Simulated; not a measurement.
# Al in Co(0001), 2x2: scattering by a point defect, part 3 of 4

Aim: the resistance that Al in Co(0001), 2x2 adds to the host.

unnamed code; plane-wave DFT, PBE, PAW files, collinear spin; ballistic transport by layer matching (Landauer), zero bias; PAW set soft_1 (the session's first sound run).

So far, resistivity per at.% scaled from this dense plane, with the factor 3/4 for isotropic scattering (µΩ cm): step 3 (resistance at ideal sites) 3.16.

**4. Relaxing the neighbours**

The neighbours of the defect are let go while the lead's layers stay on their sites, since a lead must repeat to 0.01 Å.

This step: plane-wave DFT, PBE, PAW files, collinear spin; relaxation with the lead's layers held; PAW set soft_1.

Input file input.yaml:

```yaml
crystal:
  lattice:
    - [5.0108, 0.0, 0.0]
    - [-2.5054, 4.3394800933, 0.0]
    - [0.0, 0.0, 32.7144]
  atoms:
    - { symbol: Co, position: [0.1666666667, 0.3333333333, 0.03125], spin: 2.0 }
    - { symbol: Co, position: [0.1666666667, 0.8333333333, 0.03125], spin: 2.0 }
    - { symbol: Co, position: [0.6666666667, 0.3333333333, 0.03125], spin: 2.0 }
    - { symbol: Co, position: [0.6666666667, 0.8333333333, 0.03125], spin: 2.0 }
    - { symbol: Co, position: [0.3333333333, 0.1666666667, 0.09375], spin: 2.0 }
    - { symbol: Co, position: [0.3333333333, 0.6666666667, 0.09375], spin: 2.0 }
    - { symbol: Co, position: [0.8333333333, 0.1666666667, 0.09375], spin: 2.0 }
    - { symbol: Co, position: [0.8333333333, 0.6666666667, 0.09375], spin: 2.0 }
    - { symbol: Co, position: [0.1666666667, 0.3333333333, 0.15625], spin: 2.0 }
    - { symbol: Co, position: [0.1666666667, 0.8333333333, 0.15625], spin: 2.0 }
    - { symbol: Co, position: [0.6666666667, 0.3333333333, 0.15625], spin: 2.0 }
    - { symbol: Co, position: [0.6666666667, 0.8333333333, 0.15625], spin: 2.0 }
    - { symbol: Co, position: [0.3333333333, 0.1666666667, 0.21875], spin: 2.0 }
    - { symbol: Co, position: [0.3333333333, 0.6666666667, 0.21875], spin: 2.0 }
    - { symbol: Co, position: [0.8333333333, 0.1666666667, 0.21875], spin: 2.0 }
    - { symbol: Co, position: [0.8333333333, 0.6666666667, 0.21875], spin: 2.0 }
    - { symbol: Co, position: [0.1666666667, 0.3333333333, 0.28125], spin: 2.0 }
    - { symbol: Co, position: [0.1666666667, 0.8333333333, 0.28125], spin: 2.0 }
    - { symbol: Co, position: [0.6666666667, 0.3333333333, 0.28125], spin: 2.0 }
    - { symbol: Co, position: [0.6666666667, 0.8333333333, 0.28125], spin: 2.0 }
    - { symbol: Co, position: [0.3333333333, 0.1666666667, 0.34375], spin: 2.0 }
    - { symbol: Co, position: [0.3333333333, 0.6666666667, 0.34375], spin: 2.0 }
    - { symbol: Co, position: [0.8333333333, 0.1666666667, 0.34375], spin: 2.0 }
    - { symbol: Co, position: [0.8333333333, 0.6666666667, 0.34375], spin: 2.0 }
    - { symbol: Co, position: [0.1666666667, 0.3333333333, 0.40625], spin: 2.0 }
    - { symbol: Co, position: [0.1666666667, 0.8333333333, 0.40625], spin: 2.0 }
    - { symbol: Co, position: [0.6666666667, 0.3333333333, 0.40625], spin: 2.0 }
    - { symbol: Co, position: [0.6666666667, 0.8333333333, 0.40625], spin: 2.0 }
    - { symbol: Co, position: [0.3333333333, 0.1666666667, 0.46875], spin: 2.0 }
    - { symbol: Co, position: [0.3333333333, 0.6666666667, 0.46875], spin: 2.0 }
    - { symbol: Co, position: [0.8333333333, 0.1666666667, 0.46875], spin: 2.0 }
    - { symbol: Co, position: [0.8333333333, 0.6666666667, 0.46875], spin: 2.0 }
    - { symbol: Al, position: [0.1666666667, 0.3333333333, 0.53125] }
    - { symbol: Co, position: [0.1666666667, 0.8333333333, 0.53125], spin: 2.0 }
    - { symbol: Co, position: [0.6666666667, 0.3333333333, 0.53125], spin: 2.0 }
    - { symbol: Co, position: [0.6666666667, 0.8333333333, 0.53125], spin: 2.0 }
    - { symbol: Co, position: [0.3333333333, 0.1666666667, 0.59375], spin: 2.0 }
    - { symbol: Co, position: [0.3333333333, 0.6666666667, 0.59375], spin: 2.0 }
    - { symbol: Co, position: [0.8333333333, 0.1666666667, 0.59375], spin: 2.0 }
    - { symbol: Co, position: [0.8333333333, 0.6666666667, 0.59375], spin: 2.0 }
    - { symbol: Co, position: [0.1666666667, 0.3333333333, 0.65625], spin: 2.0 }
    - { symbol: Co, position: [0.1666666667, 0.8333333333, 0.65625], spin: 2.0 }
    - { symbol: Co, position: [0.6666666667, 0.3333333333, 0.65625], spin: 2.0 }
    - { symbol: Co, position: [0.6666666667, 0.8333333333, 0.65625], spin: 2.0 }
    - { symbol: Co, position: [0.3333333333, 0.1666666667, 0.71875], spin: 2.0 }
    - { symbol: Co, position: [0.3333333333, 0.6666666667, 0.71875], spin: 2.0 }
    - { symbol: Co, position: [0.8333333333, 0.1666666667, 0.71875], spin: 2.0 }
    - { symbol: Co, position: [0.8333333333, 0.6666666667, 0.71875], spin: 2.0 }
    - { symbol: Co, position: [0.1666666667, 0.3333333333, 0.78125], spin: 2.0 }
    - { symbol: Co, position: [0.1666666667, 0.8333333333, 0.78125], spin: 2.0 }
    - { symbol: Co, position: [0.6666666667, 0.3333333333, 0.78125], spin: 2.0 }
    - { symbol: Co, position: [0.6666666667, 0.8333333333, 0.78125], spin: 2.0 }
    - { symbol: Co, position: [0.3333333333, 0.1666666667, 0.84375], spin: 2.0 }
    - { symbol: Co, position: [0.3333333333, 0.6666666667, 0.84375], spin: 2.0 }
    - { symbol: Co, position: [0.8333333333, 0.1666666667, 0.84375], spin: 2.0 }
    - { symbol: Co, position: [0.8333333333, 0.6666666667, 0.84375], spin: 2.0 }
    - { symbol: Co, position: [0.1666666667, 0.3333333333, 0.90625], spin: 2.0 }
    - { symbol: Co, position: [0.1666666667, 0.8333333333, 0.90625], spin: 2.0 }
    - { symbol: Co, position: [0.6666666667, 0.3333333333, 0.90625], spin: 2.0 }
    - { symbol: Co, position: [0.6666666667, 0.8333333333, 0.90625], spin: 2.0 }
    - { symbol: Co, position: [0.3333333333, 0.1666666667, 0.96875], spin: 2.0 }
    - { symbol: Co, position: [0.3333333333, 0.6666666667, 0.96875], spin: 2.0 }
    - { symbol: Co, position: [0.8333333333, 0.1666666667, 0.96875], spin: 2.0 }
    - { symbol: Co, position: [0.8333333333, 0.6666666667, 0.96875], spin: 2.0 }
magnetization:
  spin_polarized: true
kpoints:
  mp_grid: { grid: [5, 5, 1] }
hamiltonian:
  xc: pbe
  pseudopotentials: { kind: paw, paw: { folder: soft_1 } }
scf:
  occupations: { method: fermi_dirac, width: 0.1 }
relax:
  f_tol: 0.03
  max_steps: 40
  constraints:
    - { sites: [0, 1, 2, 3, 4, 5, 6, 7, 8, 9, 10, 11, 12, 13, 14, 15, 16, 17, 18, 19, 44, 45, 46, 47, 48, 49, 50, 51, 52, 53, 54, 55, 56, 57, 58, 59, 60, 61, 62, 63] }
```

The run is started by

```console
$ dft run input.yaml --threads 4 --pin off --max-ram 15360MiB --backend cpu --events-out ev --progress --plain --runs-dir out
```

Numbers of over 12 decimals in the logs are rounded to 6 here.

Log:

```text
Warning: crystal.symmetry: narrowed to the stabiliser of the relax constraints — unitary ops 12 → 6; lowered at sites 20, 21, 22, 23, 44, 45, 46, 47 (the operations that carried what is held of a site onto what its image site leaves free; the constrained walk keeps no symmetry that its constraints do not admit)
[...]
Crystal: 64 atoms, lattice volume = 711.351 Å³
Basis set: ecut = 420 eV, 14011 PW (Γ), exchange–correlation on 72×72×450 points (8 copies of the dense FFT grid, shifted against one another)
Bands: 720, of which v1, the nominal top of the filled ones, is band 537 counted from 1 (536 counted from 0)
Symmetry: 6 space group operations
k-points: 5 of 25 (time reversal used)
[...]
Starting moments: Σ|m| = 126 μB on 63 of 64 sites
[...]
SCF iter   1: F=—  HF=-323465.964645 eV  |F-HF|=—  |Δ(HF+E_count)|=         —  Δρ=6.84e-2 (↑3.29e-2 ↓6.84e-2)  dr2=5.29e1  dr2_m=2.89e0  M=113.135 μB ∫|m|=118.458 μB  β_m=0.30  ethr=3.10e-3  ⟨swp⟩=4.9  Hψ=25156  notcnv=0  defer=170
[...]
SCF iter  16: F=-323487.019863 eV  HF=-323487.019870 eV  |F-HF|=6.86e-6  |Δ(HF+E_count)|=   6.02e-7  Δρ=2.57e-5 (↑6.78e-6 ↓2.57e-5)  dr2=7.52e-6  dr2_m=6.97e-7  M=103.310 μB ∫|m|=113.758 μB  ethr=1.25e-9  ⟨swp⟩=2.2  Hψ=17348  notcnv=0
SCF 1 converged in 16 iterations: F = -323487.019863 eV  dr2 = 7.52e-6
[...]
relax step   1: F+E_penalty+E_count = -323487.01986297 eV  Δ(F+E_penalty+E_count) = +0.000e0 eV  max|allowed force component| = 3.545e-1 eV/Å  Δτ_max = 0.0000 Å  (16 SCF iters, dr2 threshold 2.25e-5 eV, accepted)
[...]
Starting moments: Σ|m| = 126 μB on 63 of 64 sites; this step starts from the density that it was given
[...]
iter 1 solved again at ethr=1.79e-6 eV; its pass at ethr=3.10e-3 eV (dr2=1.93e-2 eV) is discarded
[...]
SCF iter  11: F=-323487.048691 eV  HF=-323487.048693 eV  |F-HF|=1.38e-6  |Δ(HF+E_count)|=   7.17e-8  Δρ=5.72e-6 (↑1.12e-6 ↓5.72e-6)  dr2=1.41e-6  dr2_m=3.54e-8  M=103.309 μB ∫|m|=113.761 μB  ethr=2.11e-10  ⟨swp⟩=2.0  Hψ=9922  notcnv=0
SCF 2 converged in 11 iterations: F = -323487.048691 eV  dr2 = 1.41e-6
relax step   2: F+E_penalty+E_count = -323487.04869117 eV  Δ(F+E_penalty+E_count) = -2.883e-2 eV  max|allowed force component| = 2.255e-1 eV/Å  Δτ_max = 0.0183 Å  (11 SCF iters, dr2 threshold 7.85e-6 eV, accepted)
SCF iter   1: F=—  HF=-323487.074435 eV  |F-HF|=—  |Δ(HF+E_count)|=         —  Δρ=9.90e-4 (↑9.90e-4 ↓9.84e-4)  dr2=5.04e-2  dr2_m=2.65e-3  M=103.313 μB ∫|m|=113.771 μB  β_m=0.65  ethr=4.15e-5  ⟨swp⟩=5.0  Hψ=15001  notcnv=0  defer=1027
[...]
SCF iter  12: F=-323487.069524 eV  HF=-323487.069526 eV  |F-HF|=1.55e-6  |Δ(HF+E_count)|=   1.65e-8  Δρ=5.16e-6 (↑9.94e-7 ↓5.16e-6)  dr2=1.58e-6  dr2_m=2.88e-8  M=103.305 μB ∫|m|=113.760 μB  ethr=2.36e-10  ⟨swp⟩=2.2  Hψ=10525  notcnv=0
SCF 3 converged in 12 iterations: F = -323487.069524 eV  dr2 = 1.58e-6
relax step   3: F+E_penalty+E_count = -323487.06952409 eV  Δ(F+E_penalty+E_count) = -2.083e-2 eV  max|allowed force component| = 2.328e-2 eV/Å  Δτ_max = 0.0310 Å  (12 SCF iters, dr2 threshold 3.18e-6 eV, accepted)
[...]
SCF iter   4: F=-323487.069526 eV  HF=-323487.069526 eV  |F-HF|=4.36e-8  |Δ(HF+E_count)|=   3.09e-9  Δρ=1.04e-6 (↑3.15e-7 ↓1.04e-6)  dr2=4.43e-8  dr2_m=9.08e-10  M=103.305 μB ∫|m|=113.760 μB  ethr=1.35e-12  ⟨swp⟩=1.1  Hψ=14673  notcnv=0
SCF 4 converged in 4 iterations: F = -323487.069526 eV  dr2 = 4.43e-8
[...]
relax step   4: F+E_penalty+E_count = -323487.06952558 eV  Δ(F+E_penalty+E_count) = -1.497e-6 eV  max|allowed force component| = 2.333e-2 eV/Å  Δτ_max = 0.0000 Å  (4 SCF iters, accepted)
SCF converged after 4 iterations
Magnetization: 103.3051 μB (588.6526 up, 485.3474 down)
Absolute magnetization: 113.8704 μB (∫|ρ↑−ρ↓|, with the PAW one-centre terms)
[...]
Per-site moments (μB) at R_I (Å): [(1.740984, 1.033141), (1.741773, 1.033141), (1.741773, 1.033141), (1.741773, 1.033141), (1.741931, 1.033141), (1.741931, 1.033141), (1.741931, 1.033141), (1.741738, 1.033141), (1.741916, 1.033141), (1.742757, 1.033141), (1.742757, 1.033141), (1.742757, 1.033141), (1.741579, 1.033141), (1.741579, 1.033141), (1.741579, 1.033141), (1.742996, 1.033141), (1.738888, 1.030307), (1.739244,  [...]
Free energy (F): -323487.069526 eV
[...]
Internal energy: -323485.135501 eV  (E = F + TS)
E sigma→0 (E₀):  -323486.102513 eV
Entropy (-TS):   -1.934025 eV (-30.219 meV/atom)
Fermi energy:    18.066046 eV
[...]
--- Forces (eV/Å), atoms counted from 1 ---
  atom   1  Co     0.00000000     0.00000000     0.00034266
  atom   2  Co     0.00008136     0.00004697     0.00032076
  atom   3  Co     0.00000000    -0.00009394     0.00032076
  atom   4  Co    -0.00008136     0.00004697     0.00032076
  atom   5  Co     0.00085723    -0.00049492    -0.00245479
  atom   6  Co    -0.00000000     0.00098984    -0.00245479
  atom   7  Co    -0.00085723    -0.00049492    -0.00245479
  atom   8  Co     0.00000000    -0.00000000    -0.00143093
  atom   9  Co     0.00000000     0.00000000     0.00765504
  atom  10  Co    -0.00053520    -0.00030900     0.00153732
  atom  11  Co    -0.00000000     0.00061799     0.00153732
  atom  12  Co     0.00053520    -0.00030900     0.00153732
  atom  13  Co    -0.00236215     0.00136379    -0.01174032
  atom  14  Co     0.00000000    -0.00272757    -0.01174032
  atom  15  Co     0.00236215     0.00136379    -0.01174032
  atom  16  Co     0.00000000    -0.00000000    -0.01188665
  atom  17  Co     0.00000000     0.00000000    -0.04357369
  atom  18  Co    -0.00476173    -0.00274918    -0.02476038
  atom  19  Co     0.00000000     0.00549837    -0.02476038
  atom  20  Co     0.00476173    -0.00274918    -0.02476038
  atom  21  Co     0.00243632    -0.00140661     0.00509706
  atom  22  Co    -0.00000000     0.00281322     0.00509706
  atom  23  Co    -0.00243632    -0.00140661     0.00509706
  atom  24  Co     0.00000000    -0.00000000    -0.00372334
  atom  25  Co    -0.00000000     0.00000000    -0.01000493
  atom  26  Co    -0.00870062    -0.00502330    -0.01487494
  atom  27  Co     0.00000000     0.01004661    -0.01487494
  atom  28  Co     0.00870062    -0.00502330    -0.01487494
  atom  29  Co    -0.01259259     0.00727034     0.00111346
  atom  30  Co     0.00000000    -0.01454067     0.00111346
  atom  31  Co     0.01259259     0.00727034     0.00111346
  atom  32  Co    -0.00000000    -0.00000000     0.02316216
  atom  33  Al     0.00000000    -0.00000000     0.00025020
  atom  34  Co     0.00701371     0.00404937     0.00098368
  atom  35  Co     0.00000000    -0.00809873     0.00098368
  atom  36  Co    -0.00701371     0.00404937     0.00098368
  atom  37  Co    -0.01288834     0.00744109    -0.00267627
  atom  38  Co    -0.00000000    -0.01488218    -0.00267627
  atom  39  Co     0.01288834     0.00744109    -0.00267627
  atom  40  Co    -0.00000000    -0.00000000    -0.02333389
[...]
atom  53  Co    -0.00165734     0.00095687     0.00111140
  atom  54  Co     0.00000000    -0.00191373     0.00111140
  atom  55  Co     0.00165734     0.00095687     0.00111140
  atom  56  Co    -0.00000000    -0.00000000     0.00205967
  atom  57  Co     0.00000000     0.00000000    -0.00345803
  atom  58  Co    -0.00056068    -0.00032371     0.00141630
  atom  59  Co     0.00000000     0.00064742     0.00141630
  atom  60  Co     0.00056068    -0.00032371     0.00141630
  atom  61  Co     0.00075148    -0.00043387     0.00095958
  atom  62  Co     0.00000000     0.00086773     0.00095958
  atom  63  Co    -0.00075148    -0.00043387     0.00095958
  atom  64  Co     0.00000000    -0.00000000     0.00013862
  max |Σ_I F_I| component: 8.61e-8 eV/Å
--- Relaxed structure (4 steps of the walk, 4 accepted, 0 SCFs on fresh bases) ---
  F+E_penalty+E_count = -323487.06952558 eV   max|allowed force component| = 2.333e-2 eV/Å
  atoms:
    - { symbol: Co, position: [0.166667, 0.333333, 0.03125] }
    - { symbol: Co, position: [0.166667, 0.833333, 0.03125] }
    - { symbol: Co, position: [0.666667, 0.333333, 0.03125] }
    - { symbol: Co, position: [0.666667, 0.833333, 0.03125] }
    - { symbol: Co, position: [0.333333, 0.166667, 0.093750] }
    - { symbol: Co, position: [0.333333, 0.666667, 0.093750] }
    - { symbol: Co, position: [0.833333, 0.166667, 0.093750] }
    - { symbol: Co, position: [0.833333, 0.666667, 0.093750] }
    - { symbol: Co, position: [0.166667, 0.333333, 0.156250] }
    - { symbol: Co, position: [0.166667, 0.833333, 0.156250] }
    - { symbol: Co, position: [0.666667, 0.333333, 0.156250] }
    - { symbol: Co, position: [0.666667, 0.833333, 0.156250] }
    - { symbol: Co, position: [0.333333, 0.166667, 0.21875] }
    - { symbol: Co, position: [0.333333, 0.666667, 0.21875] }
    - { symbol: Co, position: [0.833333, 0.166667, 0.21875] }
    - { symbol: Co, position: [0.833333, 0.666667, 0.21875] }
    - { symbol: Co, position: [0.166667, 0.333333, 0.281250] }
    - { symbol: Co, position: [0.166667, 0.833333, 0.281250] }
    - { symbol: Co, position: [0.666667, 0.333333, 0.281250] }
    - { symbol: Co, position: [0.666667, 0.833333, 0.281250] }
    - { symbol: Co, position: [0.333473, 0.166527, 0.343466] }
    - { symbol: Co, position: [0.333473, 0.666947, 0.343466] }
    - { symbol: Co, position: [0.833053, 0.166527, 0.343466] }
    - { symbol: Co, position: [0.833333, 0.666667, 0.343308] }
    - { symbol: Co, position: [0.166667, 0.333333, 0.405526] }
    - { symbol: Co, position: [0.166733, 0.833367, 0.406031] }
    - { symbol: Co, position: [0.666633, 0.333267, 0.406031] }
    - { symbol: Co, position: [0.666633, 0.833367, 0.406031] }
    - { symbol: Co, position: [0.334249, 0.165751, 0.467265] }
    - { symbol: Co, position: [0.334249, 0.668498, 0.467265] }
    - { symbol: Co, position: [0.831502, 0.165751, 0.467265] }
    - { symbol: Co, position: [0.833333, 0.666667, 0.468857] }
    - { symbol: Al, position: [0.166667, 0.333333, 0.531109] }
    - { symbol: Co, position: [0.167470, 0.833735, 0.531112] }
    - { symbol: Co, position: [0.666265, 0.332530, 0.531112] }
    - { symbol: Co, position: [0.666265, 0.833735, 0.531112] }
    - { symbol: Co, position: [0.334244, 0.165756, 0.594951] }
    - { symbol: Co, position: [0.334244, 0.668489, 0.594951] }
    - { symbol: Co, position: [0.831511, 0.165756, 0.594951] }
    - { symbol: Co, position: [0.833333, 0.666667, 0.593363] }
    - { symbol: Co, position: [0.166667, 0.333333, 0.656714] }
[...]
- { symbol: Co, position: [0.333333, 0.166667, 0.843750] }
    - { symbol: Co, position: [0.333333, 0.666667, 0.843750] }
    - { symbol: Co, position: [0.833333, 0.166667, 0.843750] }
    - { symbol: Co, position: [0.833333, 0.666667, 0.843750] }
    - { symbol: Co, position: [0.166667, 0.333333, 0.906250] }
    - { symbol: Co, position: [0.166667, 0.833333, 0.906250] }
    - { symbol: Co, position: [0.666667, 0.333333, 0.906250] }
    - { symbol: Co, position: [0.666667, 0.833333, 0.906250] }
    - { symbol: Co, position: [0.333333, 0.166667, 0.968750] }
    - { symbol: Co, position: [0.333333, 0.666667, 0.968750] }
    - { symbol: Co, position: [0.833333, 0.166667, 0.968750] }
    - { symbol: Co, position: [0.833333, 0.666667, 0.968750] }
```

The job ended after 35 min (4 threads of Arm Neoverse V1, shared host; peak memory 6.6 GiB).

The steps of the relaxation:

```
step  energy less that of the first step (eV)  largest force component (eV/Å)
   1                                   0.0000                          0.3545
   2                                  -0.0288                          0.2255
   3                                  -0.0497                          0.0233
   4                                  -0.0497                          0.0233
```

The atoms that moved most (Å):

```
atom      dx      dy      dz  length
Co30   0.000   0.008  -0.049   0.049
Co29   0.007  -0.004  -0.049   0.049
Co31  -0.007  -0.004  -0.049   0.049
Co38   0.000   0.008   0.039   0.040
Co37   0.007  -0.004   0.039   0.040
Co39  -0.007  -0.004   0.039   0.040
Co25   0.000   0.000  -0.024   0.024
Co41   0.000   0.000   0.015   0.015
```

This step gave:

| Property | Result |
| --- | --- |
| free energy | -323487.0695 eV |
| energy at zero smearing | -323486.1025 eV |

The largest force component on a free atom ends at 0.023 eV/Å, under the tolerance of 0.03, after 4 steps.

[end of part 3 of 4]

[Logs are printed without paths, hosts, clocks, repeated set-up lines and the standing remarks that a program may print on its own settings, such as how far it seeks lower states.]

[Hosts, paths, dates, database ids (printed as entryN), source tags and the programs' standing remarks are cut or masked in the printed files.]
